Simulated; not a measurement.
## Two states of RuN

```
Ru N
1.0
     4.30503    2.15252    2.15252
     2.15252    4.30503    2.15252
     2.15252    2.15252    4.30503
Ru N
2 2
Direct
  0.00000 0.00000 0.00000
  0.50000 0.50000 0.50000
  0.25000 0.25000 0.25000
  0.75000 0.75000 0.75000
```

The numbers come from plane-wave PAW DFT: r2SCAN, 500 eV, 7×7×7 Γ-centred k points, gaussian occupations (width 0.0342 eV). Nothing was relaxed.

State A: Ru1 up, Ru2 down (collinear spin). State B: Ru1 up, Ru2 up (collinear spin).

Question: Which state is lower, and how do they differ?

Answer: State B is lower by 44.4 meV an atom at zero smearing.

```json
{"state": "A", "free energy (meV/atom)": "44.5", "largest moment in a small sphere (μB)": "0.77", "net moment (μB/cell)": "0.51", "gap on mesh (eV)": "metal", "pressure (GPa)": "-2.2", "largest force (eV/Å)": "0.09"}
{"state": "B", "free energy (meV/atom)": "0.0", "largest moment in a small sphere (μB)": "0.85", "net moment (μB/cell)": "2.45", "gap on mesh (eV)": "metal", "pressure (GPa)": "-1.0", "largest force (eV/Å)": "0.00"}
```

Origin: a known structure type with other elements, at an estimated volume, so it need not be a known compound. Caveats: the k mesh is coarse if the cell is a metal.

Run times: of two timed runs behind this (inputs of 4 atoms), the shorter took 47 s of wall time and the longer 88 s, on one thread (processor not recorded). The program was a development build.
